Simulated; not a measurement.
All numbers below come from DFT PBE, scalar-relativistic, plane waves, PAW. All cells share a 420 eV cutoff and Γ-centred k meshes spaced at most about 0.3 Å⁻¹ (about 0.25 or finer for metals, 2π included). No spin polarisation in the final relaxations.

Temperature and zero-point effects are left out. All come from trial cells, and lower structures may exist.

Problem. These unrelaxed guesses for GeSb3Te are each relaxed within their symmetry. Order them by the energy at which they end, lowest first.
A.

```
Ge Sb Te
1.0
     5.21344    0.00000    0.00000
     0.00000    5.21344    0.00000
     0.00000    0.00000    5.21344
Ge Sb Te
1 3 1
Direct
  0.00000 0.00000 0.00000
  0.00000 0.50000 0.50000
  0.50000 0.00000 0.50000
  0.50000 0.50000 0.00000
  0.50000 0.50000 0.50000
```

B.

```
Ge Sb Te
1.0
     4.76691    0.00000    0.00000
     0.00000    4.76691    0.00000
     0.00000    0.00000    6.03184
Ge Sb Te
1 3 1
Direct
  0.50000 0.50000 0.66200
  0.50000 0.50000 0.10590
  0.00000 0.50000 0.50000
  0.50000 0.00000 0.50000
  0.00000 0.00000 0.00000
```

C.

```
Ge Sb Te
1.0
     4.92460    0.00000    0.00000
     0.00000    4.92460    0.00000
     0.00000    0.00000    4.92460
Ge Sb Te
1 3 1
Direct
  0.50000 0.50000 0.50000
  0.50000 0.50000 0.00000
  0.50000 0.00000 0.50000
  0.00000 0.50000 0.50000
  0.00000 0.00000 0.00000
```

D.

```
Ge Sb Te
1.0
     3.53261    2.03955    3.86951
    -3.53261    2.03955    3.86951
     0.00000   -4.07911    3.86951
Ge Sb Te
1 3 1
Direct
  0.50000 0.50000 0.50000
  0.50000 0.50000 0.00000
  0.00000 0.50000 0.50000
  0.50000 0.00000 0.50000
  0.00000 0.00000 0.00000
```

Solution. B (ends in P4mm, 0 meV/atom), D (ends in R-3m, 121 meV/atom), C (ends in Pm-3m, antiperovskite type, 0.42 eV/atom), A (ends in Pm-3m, antiperovskite type, 0.81 eV/atom). Even the lowest end lies +0.20 eV/atom against the elements.

No dispersion correction is applied, so the spacing and binding between layers, chains or molecules are poorly described (P4mm), and this can change margins and order among such cells. These runs have no spin–orbit coupling, which can matter for Sb and Te. A magnetic state wasn't ruled out in cells without spin, among them P4mm, R-3m, Pm-3m at 30.8 Å³/atom, Pm-3m at 37.0 Å³/atom. Cells relaxed within their symmetry can be saddle points. Some types were kept out of the candidates beforehand, so the set may lack a known form.

Timing: 4 of the runs behind this (PBE cell relaxation; inputs of 5 atoms) took 62 s to 5 min of wall time each, on one thread of Intel Xeon at 2.7 GHz. Launch command: `dft run input.yaml --threads 1 --pin off --max-ram 2560MiB --backend cpu --events-out ev --progress --plain --runs-dir out`. The hosts were shared, and the program was a development build.
